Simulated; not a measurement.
Input

```yaml
crystal:
  lattice:
    - [3.0788628828, -1.823797561, 0.010623198]
    - [3.0788628828, 1.823797561, 0.010623198]
    - [-1.6907613177, 0.0, 8.5354683626]
  atoms:
    - { symbol: F, position: [0.0184027723, 0.5272217086, 0.082606007] }
    - { symbol: F, position: [0.4727782914, 0.9815972277, 0.417393993] }
    - { symbol: F, position: [0.9815972277, 0.4727782914, 0.917393993] }
    - { symbol: F, position: [0.5272217086, 0.0184027723, 0.582606007] }
hamiltonian:
  xc: blyp
  pseudopotentials:
    kind: paw
    paw:
      F: "pseudopotentials/F.paw"
basis:
  ecutwfc: 420
  fft_grid_basis: typed
kpoints:
  mp_grid: { grid: [9, 9, 4], shift: [0, 0, 0] }
magnetization:
  spin_polarized: false
scf:
  occupations: { method: fermi_dirac, width: 0.05 }
  lower_state_search: "off"
output:
  stress: true
```

Output

```
Engine: dft, aarch64-unknown-linux-gnu
Pseudopotentials: kind: paw
Pseudopotential: F, paw, valence charge 7, recommended cutoff 420 eV (normal) 
Functional definition: BLYP
  parameter beta = 0.0042
  parameter a = 0.04918
  parameter b = 0.132
  parameter c = 0.2533
  parameter d = 0.349
  exchange = b88_x(beta = beta)
  correlation = lyp_c(a = a, b = b, c = c, d = d)
Crystal: 4 atoms, lattice volume = 95.923 Å³
Basis set: ecut = 420 eV, 1837 PW (Γ), exchange–correlation on 48×48×120 points (8 copies of the dense FFT grid, shifted against one another)
Bands: 18, of which v1, the nominal top of the filled ones, is band 14 counted from 1 (13 counted from 0)
Symmetry: 4 space group operations
Space group: C2/c (ITA 15), of the structure as read, at distance tolerance 4.6e-5 Å
k-points: 95 of 324
Non-local potential: F, projectors of the file, l = 0: 2, l = 1: 2, l = 2: 1
PAW form: soft (Blöchl's): semilocal exchange-correlation on the pseudo side does not see the compensation charge
PAW frozen core: F, regenerated for the run's functional, and the local potential with it (the file was generated under x = pbe(κ = 0.804, μ = 0.2195149727645171), c = pbe(β = 0.06672455060314922))
PAW one-centre angular grid: F, 110 points (default); XC on 64 Gauss nodes
Initial density: superposition of atomic densities (neutral atoms: chi_scale 0, normalization atom), corrected by the library's trained network
Initial wavefunctions: pseudopotential atomic-orbital guess
Functional: x = b88, c = lyp
SCF iter   1: F=—  HF=-3232.012679 eV  |F-HF|=—  |Δ(HF+E_count)|=         —  Δρ=5.91e-3  dr2=8.87e-3  ethr=1.77e-3  ⟨swp⟩=4.4  Hψ=7824  notcnv=0
SCF iter   2: F=—  HF=-3232.010778 eV  |F-HF|=—  |Δ(HF+E_count)|=   1.90e-3  Δρ=2.47e-3  dr2=2.48e-3  ethr=3.17e-5  ⟨swp⟩=3.0  Hψ=4180  notcnv=0
SCF iter   3: F=—  HF=-3232.010139 eV  |F-HF|=—  |Δ(HF+E_count)|=   6.39e-4  Δρ=6.52e-4  dr2=1.54e-4  ethr=8.86e-6  ⟨swp⟩=3.0  Hψ=3180  notcnv=0
SCF iter   4: F=—  HF=-3232.010068 eV  |F-HF|=—  |Δ(HF+E_count)|=   7.12e-5  Δρ=1.02e-4  dr2=6.35e-6  ethr=5.51e-7  ⟨swp⟩=2.0  Hψ=3040  notcnv=0
SCF iter   5: F=—  HF=-3232.010393 eV  |F-HF|=—  |Δ(HF+E_count)|=   3.26e-4  Δρ=1.49e-5  dr2=9.43e-8  ethr=3.57e-10  ⟨swp⟩=3.0  Hψ=6957  notcnv=0
SCF iter   6: F=-3232.010393 eV  HF=-3232.010393 eV  |F-HF|=2.32e-9  |Δ(HF+E_count)|=   4.36e-8  Δρ=3.23e-6  dr2=1.12e-8  ethr=3.37e-10  ⟨swp⟩=2.0  Hψ=6119  notcnv=0
SCF 1 converged in 6 iterations: F = -3232.010393 eV  dr2 = 1.12e-8
SCF converged after 6 iterations
Free energy (F): -3232.010393 eV
Harris-Foulkes:  -3232.010393 eV  (|F-HF|=2.32e-9)
Internal energy: -3232.010393 eV  (E = F + TS)
E sigma→0 (E₀):  -3232.010393 eV
Fermi energy:    -3.871732 eV
--- Per-component energies (eV) ---
  E_band       = -379.263800
  E_kinetic    = 804.908348
  E_local      = -3353.671317  (includes V_loc(G=0)·N_el)
  E_nonlocal   = 296.595803
  E_hartree    = 1264.014970
  E_xc         = -309.158689
  E_vxc        = -395.131065  (∫ρ·V_xc dr)
  E_paw        = -809.366147  (= ΣΔE_a)
  E_vpaw       = -260.005402  (= ΣTr[D̂ρ^β])
  E_aug_tail   = 0.008281  (compensation charges beyond the density's cutoff)
  E_ewald      = -1125.353180
  E_core_change = 0.011538  (= ΣΔE_core)
  E_smearing   = -0.000000  (= −TS)
  E_closure    = 0.000000  (closes the sum)
  Σ components = -3232.010393   (vs F -3232.010393, Δ=0.00e0)
--- Stress (GPa, compression-positive) ---
        0.224796       0.000000       0.007310
        0.000000       0.216982      -0.000000
        0.007309      -0.000000       3.028635
  P = ⅓ Tr σ = 1.1568 GPa (11.568 kbar)
```

Run time: the BLYP equation of state behind this (4 atoms in its input) took 2.7 s (wall time) on 2 threads (processor not recorded). The program was a development build.
